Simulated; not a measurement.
## Run, K$_{2}$TeBr$_{6}$

input.yaml

```yaml
crystal:
  lattice:
    - [0.03404253, 5.50971329, 5.63709468]
    - [5.42615896, 0.12188323, 5.54925398]
    - [5.48362088, 5.47933451, 0.06442131]
  atoms:
    - { symbol: K, position: [0.281812, 0.24383, 0.236927] }
    - { symbol: K, position: [0.733387, 0.79063, 0.751406] }
    - { symbol: Te, position: [0.032596, 0.013439, 0.978007] }
    - { symbol: Br, position: [0.750835, 0.284599, 0.21153] }
    - { symbol: Br, position: [0.284289, 0.688055, 0.250336] }
    - { symbol: Br, position: [0.274231, 0.791892, 0.707461] }
    - { symbol: Br, position: [0.690895, 0.244279, 0.771244] }
    - { symbol: Br, position: [0.237847, 0.257772, 0.747702] }
    - { symbol: Br, position: [0.756363, 0.766613, 0.232984] }
kpoints:
  mp_grid: { grid: [3, 3, 3], shift: [0.5, 0.0, 0.0] }
magnetization:
  spin_polarized: false
scf:
  occupations: { method: gaussian, width: 0.0594 }
  lower_state_search: "off"
  max_iter: 200
hamiltonian:
  pseudopotentials: { kind: paw }
  xc: r2scan
basis:
  ecutwfc: 500
  fft_grid_basis: typed
output:
  forces: true
  stress: true
  eigenvalues: true
  bader: true
  populations: true
  elf: true
  write_potential: true
  volumetric_format: npy
  dos:
    e_range: [-12, 8]
    de: 0.05
    projected: { site_lists: { Br: [Br], K: [K], Te: [Te] } }
checkpoint:
  read: saved_state
```

The saved state is an earlier solution for the same cell, perhaps on another mesh. 

Excerpt of what it printed:

```
SCF iter   1: F=-26846.4009 eV  Δρ=4.00e-4  dr2=2.71e-4  dr2_τ=1.24e-4
SCF iter   2: F=-26846.4011 eV  Δρ=2.11e-4  dr2=6.10e-5  dr2_τ=4.53e-5
SCF iter   3: F=-26846.4014 eV  Δρ=4.02e-5  dr2=5.60e-6  dr2_τ=1.68e-6
SCF iter   4: F=-26846.4014 eV  Δρ=1.16e-5  dr2=8.53e-7  dr2_τ=3.34e-8
SCF iter   5: F=-26846.4014 eV  Δρ=5.31e-6  dr2=1.64e-7  dr2_τ=1.67e-8
SCF iter   6: F=-26846.4014 eV  Δρ=1.79e-6  dr2=6.01e-9  dr2_τ=3.08e-9
Free energy (F): -26846.4014 eV
Harris-Foulkes:  -26846.4014 eV  (|F-HF|=1.55e-8)
Internal energy: -26846.4014 eV  (E = F + TS)
E sigma→0 (E₀):  -26846.4014 eV
Fermi energy:    2.6240 eV
--- Per-component energies (eV) ---
  E_band       = -785.1652
  E_kinetic    = 1485.4963
  E_local      = -4794.4781  (includes V_loc(G=0)·N_el)
  E_nonlocal   = 132.9075
  E_hartree    = 1998.7693
  E_xc         = -1883.8434
  E_vxc        = -1168.1629  (∫ρ·V_xc dr)
  E_paw        = -19882.4670  (= ΣΔE_a)
  E_vpaw       = -503.5892  (= ΣTr[D̂ρ^β])
  E_aug_tail   =  0.0000  (compensation charges beyond the density's cutoff)
  E_vtau       = 65.1239  (kinetic-family band-sum trace: ∫τ·v_τ [+ j·A + Jᵃ·Aᵃ] dr)
  E_ewald      = -3901.7291
  E_core_change = -1.0567  (= ΣΔE_core)
  E_smearing   =  0.0000  (= −TS)
--- Forces (eV/Å), atoms counted from 1 ---
  atom   1  K     -0.0186     0.0134     0.0568
  atom   2  K     -0.0095     0.0514    -0.0145
  atom   3  Te     0.2303    -0.4952    -2.5717
  atom   4  Br    -0.3532     0.3890     0.0659
  atom   5  Br     0.3113    -0.9680     0.3325
  atom   6  Br     0.0076    -0.0374    -0.0396
  atom   7  Br    -0.1494     0.7629     0.5000
  atom   8  Br     0.0829    -0.0021     1.2573
  atom   9  Br    -0.1014     0.2860     0.4133
--- Stress (GPa, compression-positive) ---
       -0.3597       0.1215       0.1614
        0.1215      -2.2269      -0.5169
        0.1614      -0.5169       0.4768
  P = ⅓ Tr σ = -0.7033 GPa (-7.033 kbar)
--- Löwdin populations: 9 sites ---
  site symbol       q [e]
     0      K      8.2700
     1      K      8.2647
     2     Te     14.8923
     3     Br      7.3766
     4     Br      7.3691
     5     Br      7.3451
     6     Br      7.4580
     7     Br      7.2408
     8     Br      7.4814
  spilling = 0.0040 (of n_electrons = 76.0000)
```

Total energies depend on the potentials used, so only differences within one code and one set of settings carry meaning.

Origin: a known structure type with other elements, at an estimated volume, so it need not be a known compound. Caveats: atoms or cell far from equilibrium.

Time and hardware: the run behind this (9 atoms in its input) took 2.1 min of wall time on one thread (processor not recorded). The program was a development build.
